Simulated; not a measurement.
## Energy ranking of PtSeS₃ structures

Method: DFT PBE, scalar-relativistic, plane waves, PAW. Settings: cutoff 420 eV, Γ-centred meshes spaced at most about 0.3 Å⁻¹, and about 0.25 Å⁻¹ or finer for metals (2π included), Gaussian smearing. No spin polarisation.

Formation energies are uncorrected and refer to the elements' standard structures at the same level.

These are static total energies at zero pressure. The comparison covers the computed candidates alone. No dispersion correction is applied, so the spacing and binding between layers, chains or molecules are poorly described (P4mm at 23.9 Å³/atom), and this can change margins and order among such cells. These runs have no spin–orbit coupling, which can matter for Pt. The reference forms of S and Se are held partly by dispersion forces, which this level lacks.

Invented guesses were relaxed alike, and ends that match in structure were merged. ΔE counts from the first row. Coordination counts S atoms around Pt and Se (those within 1.25 times the shortest such distance or 1.15 times the sum of covalent radii; a plus sign parts nearer from farther groups; the shortest distance is added where it is long for a bond). The ends were matched against large subsets of the Crystallography Open Database and the Materials Project, so a missing match doesn't prove that a structure is unreported.

```
#         reached from               type and space group  atoms  Å³/atom            coordination  ΔE (meV/atom)  gap on mesh (eV)  in databases
1   SrHfO3 type (P4mm)                      P4mm (No. 99)      5     21.9            Pt 5+1, Se 4              0              0.00      no match
2   CsPbCl3 type (R32)                      R32 (No. 155)      5     20.6              Pt 6, Se 3             86              0.00      no match
3   PrBPt3 type (P4mm)                      P4mm (No. 99)      5     23.9   Pt 5, Se 4 from 2.8 Å            141              0.00      no match
4   SrNiO3 type (Cmmm)                      Cmmm (No. 65)      5     24.1              Pt 2, Se 6            333              0.00      no match
5  LuBRh3 type (Pm-3m)  cubic perovskite, Pm-3m (No. 221)      5     20.6  Pt 6, Se 12 from 3.3 Å            444              0.00      no match
```

The lowest: Space group P4mm (No. 99), tetragonal, a = 4.652 Å, c = 5.054 Å. Pt is surrounded by 5 S at 2.37–2.40 Å and 1 S at 2.69 Å; Se has 4 S at 2.51 Å; S on a site of symmetry 2mm has 2 Pt at 2.40 Å and 2 Se at 2.51 Å; around S on a site of symmetry 4mm lie 1 Pt at 2.37 Å and 1 Pt at 2.69 Å. Its energy over the elements is +0.27 eV/atom. The separate elements lie lower, so it is unstable against them. An observed structure of this formula, if there is one, may be missing.

```
Pt Se S
1.0
     4.65180    0.00000    0.00000
     0.00000    4.65180    0.00000
     0.00000    0.00000    5.05374
Pt Se S
1 1 3
Direct
  0.00000 0.00000 0.00184
  0.50000 0.50000 0.69941
  0.50000 0.00000 0.88625
  0.00000 0.50000 0.88625
  0.00000 0.00000 0.47024
```

The second: Space group R32 (No. 155), trigonal, a = 6.051 Å, c = 9.741 Å. Pt has 6 S at 2.47 Å; around Se lie 3 S at 2.39 Å; S has 1 Se at 2.39 Å and 2 Pt at 2.47 Å. Counting S atoms around Pt and Se, the first has Pt 5+1, Se 4 and the second has Pt 6, Se 3. Cells relaxed within their symmetry can be saddle points. Some types were kept out of the candidates beforehand, so the set may lack a known form.
